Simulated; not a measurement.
# AgI (wurtzite type): maximally localised Wannier functions, part 3 of 3

Aim: build maximally localised Wannier functions for AgI (wurtzite type) from several sets of trial orbitals, and check spreads and centres, and how well the models interpolate the bands. Plan: PBE, anion s p, 6×6×2; PBE, anion s p, 6×6×4; PBE, anion p, 6×6×2; PBE, metal d and anion p, 6×6×2; PBE, metal d, 6×6×2; r2SCAN, anion s p, 6×6×2; r2SCAN, metal d and anion p, 6×6×2; HSE06, anion s p, 6×6×2; HSE06, anion p, 6×6×2 (level, trial orbitals, Wannier mesh).

Plane waves, PAW; no spin-orbit coupling unless a run is so named. Earlier steps stand in the parts before.

### 7 r2SCAN, anion s p, 6×6×2

input.yaml

```yaml
crystal:
  lattice:
    - [4.6508717364, 0.0, 0.0]
    - [-2.3254358682, 4.0277730735, 0.0]
    - [0.0, 0.0, 7.5992966317]
  atoms:
    - { symbol: Ag, position: [0.3333333333, 0.6666666667, 4.8555e-06] }
    - { symbol: Ag, position: [0.6666666667, 0.3333333333, 0.5000048555] }
    - { symbol: I, position: [0.3333333333, 0.6666666667, 0.3749951445] }
    - { symbol: I, position: [0.6666666667, 0.3333333333, 0.8749951445] }
kpoints:
  mp_grid: { grid: [6, 6, 4] }
  band_path:
    path:
      - [[0.0, 0.0, 0.0], [0.5, -1.61796993498e-19, -4.821518789588e-19], [0.3333333333333, 0.3333333333333, -3.214345859702e-19], [0.0, 0.0, 0.0], [-1.188582332449e-35, 1.209370924396e-35, 0.5], [0.5, -1.166706076323e-19, 0.5], [0.3333333333333, 0.3333333333333, 0.5], [-1.188582332449e-35, 1.209370924396e-35, 0.5]]
      - [[0.5, -1.166706076323e-19, 0.5], [0.5, -1.61796993498e-19, -4.821518789588e-19]]
      - [[0.3333333333333, 0.3333333333333, 0.5], [0.3333333333333, 0.3333333333333, -3.214345859702e-19]]
    npoints: 10
hamiltonian:
  xc: r2scan
scf:
  occupations: { method: fixed }
  n_extra_bands: 6
output:
  forces: false
  stress: false
  eigenvalues: true
  wannier:
    kmesh: [6, 6, 2]
    projections: [{ species: I, l: s, shell: 5 }, { species: I, l: p, shell: 5 }]
    minimise: true
    write_hr: true
    conv_tol: 1.0e-08
    max_iter: 3000
```

Run with:

```sh
$ dft run input.yaml --threads 4 --pin off --max-ram 3686MiB --backend cpu --events-out ev --progress --plain --runs-dir out
```

Log, cut to the lines that bear on the results:

```text
Warning: RAYON_NUM_THREADS=4 ignored (pool sized by the plan → 4); use --threads N
scf.n_extra_bands = 6 over 36 filled bands (N_el = 72.0): the run solves 42 bands
[...]
Pseudopotentials: kind: paw
Pseudopotential: Ag, paw, valence charge 19, recommended cutoff 500 eV (meta_gga), Ag.paw
Pseudopotential: I, paw, valence charge 17, recommended cutoff 500 eV (meta_gga), I.paw
Functional definition: r2SCAN
[...]
Crystal: 4 atoms, lattice volume = 142.355 Å³
[...]
SCF converged after 7 iterations
Free energy (F): -30265.168743 eV
[...]
E sigma→0 (E₀):  -30265.168743 eV
Fermi energy:    5.961413 eV
[...]
--- Band table (eV; the first three rows and the last of 21) ---
[...]
Wannier search: line search 1 of at most 3000: gauge-dependent spread (as the search counts it) 4.0909335 Å², largest recent change 4.8e-1 Å² and fall left 3.3e-1 Å² against conv_tol 1.0e-8 Å², 0 stops escaped
```

It took 19 s on 4 threads of Arm Neoverse V1, shared host; peak memory 0.89 GiB.

wannier.win names the bands that the functions span: 19-20, combinations of 21-36 (counted from 1; 36 are filled). Combinations are drawn from entangled bands, so such a model needn't follow any one band.

The head of wannier.spreads.toml:

```toml
omega_i_ang2 = 24.5531127690183
omega_d_ang2 = 0.016182074924794714
omega_od_ang2 = 1.2273232007547723
omega_total_ang2 = 25.796618044697865
least_projectability = 0.7873173506237338
b_vectors_match_mmn = true
n_iter = 25
converged = true
rejected_fitted_steps = 0
```

The functions (centres in Å, on-site energies from the top of the filled bands):

| n | x | y | z | spread (Å²) | on-site (eV) | nearest atoms | distance (Å) |
| --- | --- | --- | --- | --- | --- | --- | --- |
| 1 | 0.602 | 2.338 | 3.119 | 3.278 | -4.690 | I3 | 0.75 |
| 2 | 1.724 | 1.690 | 6.919 | 3.278 | -4.690 | I4 | 0.75 |
| 3 | 0.000 | 2.685 | 2.143 | 3.063 | -4.781 | I3 | 0.71 |
| 4 | -0.602 | 2.338 | 3.119 | 3.278 | -4.690 | I3 | 0.75 |
| 5 | 0.000 | 3.380 | 3.119 | 3.278 | -4.690 | I3 | 0.75 |
| 6 | 2.325 | 1.343 | 5.943 | 3.063 | -4.781 | I4 | 0.71 |
| 7 | 2.927 | 1.690 | 6.919 | 3.278 | -4.690 | I4 | 0.75 |
| 8 | 2.325 | 0.648 | 6.919 | 3.278 | -4.690 | I4 | 0.75 |

Along the path each interpolated band stays within 0.00, 0.00, 0.58, 0.58, 0.42, 0.42, 0.37, 0.35 eV of the nearest computed level, from the lowest band up.

### 8 r2SCAN, metal d and anion p, 6×6×2

input.yaml: that of step 7 with these lines changed.

```diff
@@ -29,3 +29,3 @@
     kmesh: [6, 6, 2]
-    projections: [{ species: I, l: s, shell: 5 }, { species: I, l: p, shell: 5 }]
+    projections: [{ species: Ag, l: d, shell: 4 }, { species: I, l: p, shell: 5 }]
     minimise: true
@@ -34 +34,5 @@
     max_iter: 3000
+  write_density: true
+  write_potential: true
+  elf: true
+  volumetric_format: npy
```

Run with:

```sh
$ dft run input.yaml --threads 4 --pin off --max-ram 3686MiB --backend cpu --events-out ev --progress --plain --runs-dir out
```

Log, cut to the lines that bear on the results:

```text
Warning: RAYON_NUM_THREADS=4 ignored (pool sized by the plan → 4); use --threads N
scf.n_extra_bands = 6 over 36 filled bands (N_el = 72.0): the run solves 42 bands
[...]
Pseudopotentials: kind: paw
Pseudopotential: Ag, paw, valence charge 19, recommended cutoff 500 eV (meta_gga), Ag.paw
Pseudopotential: I, paw, valence charge 17, recommended cutoff 500 eV (meta_gga), I.paw
Functional definition: r2SCAN
[...]
Crystal: 4 atoms, lattice volume = 142.355 Å³
[...]
SCF converged after 7 iterations
Free energy (F): -30265.168743 eV
[...]
E sigma→0 (E₀):  -30265.168743 eV
Fermi energy:    5.961413 eV
[...]
--- Band table (eV; the first three rows and the last of 21) ---
[...]
Wannier search: line search 1 of at most 3000: gauge-dependent spread (as the search counts it) 0.6934756 Å², largest recent change 1.4e-1 Å² and fall left 4.8e-5 Å² against conv_tol 1.0e-8 Å², 0 stops escaped
```

Wall time 20 s (4 threads of Arm Neoverse V1, shared host); peak memory 0.94 GiB.

wannier.win names the bands that the functions span: 21-36 (counted from 1; 36 are filled).

The head of wannier.spreads.toml:

```toml
omega_i_ang2 = 21.318547710742564
omega_d_ang2 = 0.00770405050789528
omega_od_ang2 = 0.6851401964841566
omega_total_ang2 = 22.011391957734617
least_projectability = 0.9123927546862944
b_vectors_match_mmn = true
n_iter = 91
converged = true
rejected_fitted_steps = 0
```

The functions (centres in Å, on-site energies from the top of the filled bands):

| n | x | y | z | spread (Å²) | on-site (eV) | nearest atoms | distance (Å) |
| --- | --- | --- | --- | --- | --- | --- | --- |
| 1 | 0.007 | 2.681 | -0.027 | 0.784 | -2.813 | Ag1 | 0.03 |
| 2 | -0.009 | 2.678 | 0.022 | 0.759 | -2.885 | Ag1 | 0.02 |
| 3 | 0.002 | 2.696 | 0.022 | 0.759 | -2.885 | Ag1 | 0.02 |
| 4 | 0.014 | 2.665 | -0.010 | 0.780 | -2.856 | Ag1 | 0.03 |
| 5 | -0.014 | 2.705 | -0.011 | 0.779 | -2.858 | Ag1 | 0.03 |
| 6 | 2.319 | 1.347 | 3.772 | 0.784 | -2.813 | Ag2 | 0.03 |
| 7 | 2.334 | 1.349 | 3.821 | 0.759 | -2.886 | Ag2 | 0.02 |
| 8 | 2.324 | 1.332 | 3.821 | 0.759 | -2.886 | Ag2 | 0.02 |
| 9 | 2.338 | 1.363 | 3.789 | 0.780 | -2.857 | Ag2 | 0.03 |
| 10 | 2.312 | 1.322 | 3.789 | 0.780 | -2.857 | Ag2 | 0.03 |
| 11 | 0.010 | 2.679 | 2.716 | 2.319 | -2.614 | I3 | 0.13 |
| 12 | -0.058 | 2.599 | 2.919 | 2.413 | -2.610 | I3 | 0.13 |
| 13 | 0.047 | 2.778 | 2.919 | 2.413 | -2.610 | I3 | 0.12 |
| 14 | 2.336 | 1.348 | 6.515 | 2.319 | -2.614 | I4 | 0.13 |
| 15 | 2.267 | 1.429 | 6.718 | 2.413 | -2.610 | I4 | 0.13 |
| 16 | 2.372 | 1.249 | 6.718 | 2.413 | -2.610 | I4 | 0.12 |

Along the path each interpolated band stays within 0.01, 0.01, 0.00, 0.01, 0.01, 0.01, 0.00, 0.00, 0.01, 0.01, 0.04, 0.08 and so on, 0.08 at most for the rest, eV of the nearest computed level, from the lowest band up.

### 9 HSE06, anion s p, 6×6×2

input.yaml

```yaml
crystal:
  lattice:
    - [4.6508717364, 0.0, 0.0]
    - [-2.3254358682, 4.0277730735, 0.0]
    - [0.0, 0.0, 7.5992966317]
  atoms:
    - { symbol: Ag, position: [0.3333333333, 0.6666666667, 4.8555e-06] }
    - { symbol: Ag, position: [0.6666666667, 0.3333333333, 0.5000048555] }
    - { symbol: I, position: [0.3333333333, 0.6666666667, 0.3749951445] }
    - { symbol: I, position: [0.6666666667, 0.3333333333, 0.8749951445] }
kpoints:
  mp_grid: { grid: [6, 6, 2] }
  band_path:
    path:
      - [0.0, 0.0, 0.0]
      - [0.5, 0.0, 0.0]
      - [0.3333333333, 0.3333333333, 0.0]
      - [0.0, 0.0, 0.5]
      - [0.5, 0.0, 0.5]
      - [0.3333333333, 0.3333333333, 0.5]
    npoints: 1
hamiltonian:
  xc: hse06
scf:
  occupations: { method: fixed }
  n_extra_bands: 6
output:
  forces: false
  stress: false
  eigenvalues: true
  wannier:
    kmesh: [6, 6, 2]
    projections: [{ species: I, l: s, shell: 5 }, { species: I, l: p, shell: 5 }]
    minimise: true
    write_hr: true
    conv_tol: 1.0e-08
    max_iter: 3000
```

Run with:

```sh
$ dft run input.yaml --threads 4 --pin off --max-ram 3686MiB --backend cpu --events-out ev --progress --plain --runs-dir out
```

Log, cut to the lines that bear on the results:

```text
Warning: RAYON_NUM_THREADS=4 ignored (pool sized by the plan → 4); use --threads N
scf.n_extra_bands = 6 over 36 filled bands (N_el = 72.0): the run solves 42 bands
[...]
Pseudopotentials: kind: paw
Pseudopotential: Ag, paw, valence charge 19, recommended cutoff 420 eV (normal), Ag.paw
Pseudopotential: I, paw, valence charge 17, recommended cutoff 420 eV (normal), I.paw
Functional definition: HSE06
[...]
Free energy (F): -30224.327412 eV
Frozen-core exchange: fock
[...]
E sigma→0 (E₀):  -30224.327412 eV
Fermi energy:    5.503108 eV
[...]
--- Band table (eV; the first three rows and the last of 14) ---
[...]
Wannier search: line search 1 of at most 3000: gauge-dependent spread (as the search counts it) 3.6858218 Å², largest recent change 6.0e-1 Å² and fall left 4.2e-2 Å² against conv_tol 1.0e-8 Å², 0 stops escaped
```

Wall time 4.1 min (4 threads of Arm Neoverse V1, shared host); peak memory 2.5 GiB.

wannier.win names the bands that the functions span: 19-20, combinations of 21-36 (counted from 1; 36 are filled). Combinations are drawn from entangled bands, so such a model needn't follow any one band.

The head of wannier.spreads.toml:

```toml
omega_i_ang2 = 22.96691154786231
omega_d_ang2 = 0.011968615766576322
omega_od_ang2 = 0.9533418938891967
omega_total_ang2 = 23.932222057518082
least_projectability = 0.8037350037523735
b_vectors_match_mmn = true
n_iter = 23
converged = true
rejected_fitted_steps = 1
```

The functions (centres in Å, on-site energies from the top of the filled bands):

| n | x | y | z | spread (Å²) | on-site (eV) | nearest atoms | distance (Å) |
| --- | --- | --- | --- | --- | --- | --- | --- |
| 1 | 0.603 | 2.337 | 3.113 | 2.942 | -4.646 | I3 | 0.74 |
| 2 | 1.722 | 1.691 | 6.912 | 2.942 | -4.646 | I4 | 0.74 |
| 3 | 0.000 | 2.685 | 2.139 | 3.139 | -4.775 | I3 | 0.71 |
| 4 | -0.603 | 2.337 | 3.113 | 2.942 | -4.646 | I3 | 0.74 |
| 5 | 0.000 | 3.382 | 3.113 | 2.942 | -4.646 | I3 | 0.74 |
| 6 | 2.325 | 1.343 | 5.939 | 3.139 | -4.775 | I4 | 0.71 |
| 7 | 2.929 | 1.691 | 6.912 | 2.942 | -4.646 | I4 | 0.74 |
| 8 | 2.325 | 0.646 | 6.912 | 2.942 | -4.646 | I4 | 0.74 |

### 10 HSE06, anion p, 6×6×2

input.yaml: that of step 9 with these lines changed.

```diff
@@ -32,3 +32,3 @@
     kmesh: [6, 6, 2]
-    projections: [{ species: I, l: s, shell: 5 }, { species: I, l: p, shell: 5 }]
+    projections: [{ species: I, l: p, shell: 5 }]
     minimise: true
```

Run with:

```sh
$ dft run input.yaml --threads 4 --pin off --max-ram 3686MiB --backend cpu --events-out ev --progress --plain --runs-dir out
```

Log, cut to the lines that bear on the results:

```text
Warning: RAYON_NUM_THREADS=4 ignored (pool sized by the plan → 4); use --threads N
scf.n_extra_bands = 6 over 36 filled bands (N_el = 72.0): the run solves 42 bands
[...]
Pseudopotentials: kind: paw
Pseudopotential: Ag, paw, valence charge 19, recommended cutoff 420 eV (normal), Ag.paw
Pseudopotential: I, paw, valence charge 17, recommended cutoff 420 eV (normal), I.paw
Functional definition: HSE06
[...]
Free energy (F): -30224.327412 eV
Frozen-core exchange: fock
[...]
E sigma→0 (E₀):  -30224.327412 eV
Fermi energy:    5.503108 eV
[...]
--- Band table (eV; the first three rows and the last of 14) ---
[...]
Wannier search: line search 1 of at most 3000: gauge-dependent spread (as the search counts it) 0.6445269 Å², largest recent change 5.8e-2 Å² and fall left 6.9e-4 Å² against conv_tol 1.0e-8 Å², 0 stops escaped
```

It took 4.3 min on 4 threads of Arm Neoverse V1, shared host; peak memory 2.5 GiB.

wannier.win names the bands that the functions span: combinations of 21-36 (counted from 1; 36 are filled). Combinations are drawn from entangled bands, so such a model needn't follow any one band.

The head of wannier.spreads.toml:

```toml
omega_i_ang2 = 23.684139120377353
omega_d_ang2 = 0.017732252052684888
omega_od_ang2 = 0.6093593784909436
omega_total_ang2 = 24.31123075092098
least_projectability = 0.8042267860313771
b_vectors_match_mmn = true
n_iter = 27
converged = true
rejected_fitted_steps = 0
```

The functions (centres in Å, on-site energies from the top of the filled bands):

| n | x | y | z | spread (Å²) | on-site (eV) | nearest atoms | distance (Å) |
| --- | --- | --- | --- | --- | --- | --- | --- |
| 1 | -0.107 | 2.623 | 2.649 | 4.143 | -1.883 | I3 | 0.24 |
| 2 | 0.195 | 2.479 | 2.998 | 4.006 | -1.849 | I3 | 0.32 |
| 3 | -0.081 | 2.957 | 2.998 | 4.006 | -1.849 | I3 | 0.32 |
| 4 | 2.432 | 1.404 | 6.448 | 4.143 | -1.883 | I4 | 0.24 |
| 5 | 2.131 | 1.548 | 6.798 | 4.006 | -1.849 | I4 | 0.32 |
| 6 | 2.406 | 1.071 | 6.798 | 4.006 | -1.849 | I4 | 0.32 |

### 11 All runs side by side

| run | functions | total spread (Å²) | invariant part (Å²) | mean spread (Å²) | largest miss of a band (eV) | time |
| --- | --- | --- | --- | --- | --- | --- |
| PBE, anion s p, 6×6×2 | 8 | 26.477 | 25.250 | 3.310 | 0.50 | 13 s |
| PBE, anion s p, 6×6×4 | 8 | 28.991 | 27.843 | 3.624 | 0.50 | 14 s |
| PBE, anion p, 6×6×2 | 6 | 27.471 | 26.739 | 4.578 | 0.52 | 13 s |
| PBE, metal d and anion p, 6×6×2 | 16 | 22.561 | 21.778 | 1.410 | 0.10 | 13 s |
| PBE, metal d, 6×6×2 | 10 | 18.390 | 17.881 | 1.839 | 0.49 | 13 s |
| r2SCAN, anion s p, 6×6×2 | 8 | 25.797 | 24.553 | 3.225 | 0.58 | 19 s |
| r2SCAN, metal d and anion p, 6×6×2 | 16 | 22.011 | 21.319 | 1.376 | 0.08 | 20 s |
| HSE06, anion s p, 6×6×2 | 8 | 23.932 | 22.967 | 2.992 | not checked | 4.1 min |
| HSE06, anion p, 6×6×2 | 6 | 24.311 | 23.684 | 4.052 | not checked | 4.3 min |

### 12 What came out

This closing draws on all 3 parts.

```
                                        quantity                                 value
             total spread, PBE, anion s p, 6×6×2             26.48 Å² over 8 functions
             total spread, PBE, anion s p, 6×6×4             28.99 Å² over 8 functions
               total spread, PBE, anion p, 6×6×2             27.47 Å² over 6 functions
   total spread, PBE, metal d and anion p, 6×6×2            22.56 Å² over 16 functions
               total spread, PBE, metal d, 6×6×2            18.39 Å² over 10 functions
          total spread, r2SCAN, anion s p, 6×6×2             25.80 Å² over 8 functions
total spread, r2SCAN, metal d and anion p, 6×6×2            22.01 Å² over 16 functions
           total spread, HSE06, anion s p, 6×6×2             23.93 Å² over 8 functions
             total spread, HSE06, anion p, 6×6×2             24.31 Å² over 6 functions
                        centres of the first set  0.71 to 0.76 Å from the nearest atom
```

What this shows: With PBE, anion s p, 6×6×2 the 8 functions move off the atoms, with a mean spread of 3.31 Å²; 95 % of the total is gauge invariant. On one set and mesh the functional gives 26.48 (PBE), 25.80 (r2SCAN), 23.93 (HSE06) Å².
